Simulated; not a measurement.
# Mo (hcp type): a single-point run

The task is a single-point run on Mo (hcp type). The structure is shown as the input types it.

Program: an electronic-structure code. Level of theory: DFT, PBE, all-electron PAW with datasets made for the crystal, scalar-relativistic. These are calculated values, not measurements.

## (1) The system as given

The structure is hexagonal, space group P6_3/mmc (No. 194). Conventional cell: a = 2.260 Å, b = 2.260 Å, c = 3.642 Å, α = 90.00°, β = 90.00°, γ = 120.00°. Around Mo (site symmetry -6m2) lie 12 Mo at 2.24 to 2.26 Å.

Coordinates:

```xyz
2
Lattice="2.2604 0.0000 0.0000 -1.1302 1.9576 0.0000 0.0000 0.0000 3.6416" Properties=species:S:1:pos:R:3 pbc="T T T"
Mo    0.0000    1.3050    0.9104
Mo    1.1302    0.6525    2.7312
```

## (2) The calculation

Input file input.yaml:

```yaml
crystal:
  lattice:
    - [2.2603875736, 0.0, 0.0]
    - [-1.1301937868, 1.9575530612, 0.0]
    - [0.0, 0.0, 3.6415675568]
  atoms:
    - { symbol: Mo, position: [0.3333333333, 0.6666666667, 0.25] }
    - { symbol: Mo, position: [0.6666666667, 0.3333333333, 0.75] }
kpoints:
  mp_grid: { grid: [0, 15, 8] }
scf:
  occupations: { method: fermi_dirac, width: 0.08 }
  max_iter: 75
hamiltonian:
  xc: pbe
  pseudopotentials: { kind: all_electron, datasets: crystal }
output:
  forces: true
  stress: true
  eigenvalues: true
```

Launch:

```console
$ dft run input.yaml --threads 1 --pin off --max-ram 2048MiB --backend cpu --events-out ev --progress --plain --runs-dir out
```

What it wrote:

```text
Error: invalid value for `kpoints.mp_grid.grid`: each dimension must be in 1..=255
```

Wall time 0.22 s (1 thread of Arm Neoverse V1, shared host); peak memory 0.087 GiB.

## (3) Reading the log

Nothing was computed: the input was turned down at the start. The line that matters: «invalid value for `kpoints.mp_grid.grid`: each dimension must be in 1..=255»

The suspect setting: kpoints.mp_grid.grid is [0, 15, 8]. No mesh follows from the k-point block as it stands.

The cure: set kpoints.mp_grid.grid to [15, 15, 8].

## (4) The mended run

Other changes include scf.max_iter.

input.yaml, as its differences from that of step 2:

```diff
@@ -9,6 +9,5 @@
 kpoints:
-  mp_grid: { grid: [0, 15, 8] }
+  mp_grid: { grid: [15, 15, 8] }
 scf:
   occupations: { method: fermi_dirac, width: 0.08 }
-  max_iter: 75
 hamiltonian:
```

Launch:

```console
$ dft run input.yaml --threads 1 --pin off --max-ram 2048MiB --backend cpu --events-out ev --progress --plain --runs-dir out
```

From the output:

```text
[...]
Basis set: ecut = 420 eV, 313 PW (Γ), exchange–correlation on 32×32×50 points (8 copies of the dense FFT grid, shifted against one another)
[...]
k-points: 135 of 1800
[...]
SCF iter   1: F=—  HF=-220337.290657 eV  |F-HF|=—  |Δ(HF+E_count)|=         —  Δρ=6.03e-2  dr2=2.83e-1  ethr=8.20e-4  ⟨swp⟩=3.8  Hψ=16942  notcnv=0
preconditioner: auto → none  [metal: Δε(μ)=0.010 eV  Ē_g=29.336 eV  σ=0.080 eV  W_gap=0.03  n_scr=2 (ndim 8)  ℏωp=45.3 eV  f_vac=0.000  D(μ)=1.38/eV (n_scr^D=22)  sad-step TF]
SCF iter   2: F=—  HF=-220337.343430 eV  |F-HF|=—  |Δ(HF+E_count)|=   5.28e-2  Δρ=3.32e-2  dr2=6.29e-2  ethr=8.20e-4  ⟨swp⟩=2.1  Hψ=5692  notcnv=0
[...]
SCF iter   6: F=—  HF=-220337.420248 eV  |F-HF|=—  |Δ(HF+E_count)|=   1.43e-8  Δρ=1.35e-4  dr2=1.03e-6  ethr=4.26e-8  ⟨swp⟩=3.0  Hψ=6048  notcnv=0
SCF iter   7: F=-220337.420248 eV  HF=-220337.420248 eV  |F-HF|=5.88e-9  |Δ(HF+E_count)|=   2.25e-7  Δρ=1.71e-5  dr2=1.28e-8  ethr=3.68e-9  ⟨swp⟩=3.0  Hψ=5706  notcnv=0
[...]
SCF converged after 7 iterations
Free energy (F): -220337.420254 eV
[...]
E sigma→0 (E₀):  -220337.405694 eV
[...]
Fermi energy:    47.328819 eV
[...]
  P = ⅓ Tr σ = 613.3241 GPa (6133.241 kbar)
[...]
```

Run time: 15 s. Hardware: 1 thread of Arm Neoverse V1, shared host; peak memory 0.53 GiB.

## (5) What came out

| quantity | value |
| --- | --- |
| first try | refused |
| cause | ill-defined k-mesh |
| second try | converged, 7 SCF cycles |
| total energy | -220337.4203 eV |
| pressure | 613.32 GPa |
| gap on the mesh | none (metal on this mesh) |
| largest force | 0.000 eV/Å |

What this shows: The mended input goes through in 7 SCF cycles. The structure is not at rest: the sound run finds 613 GPa, so these are no properties of the relaxed crystal. 
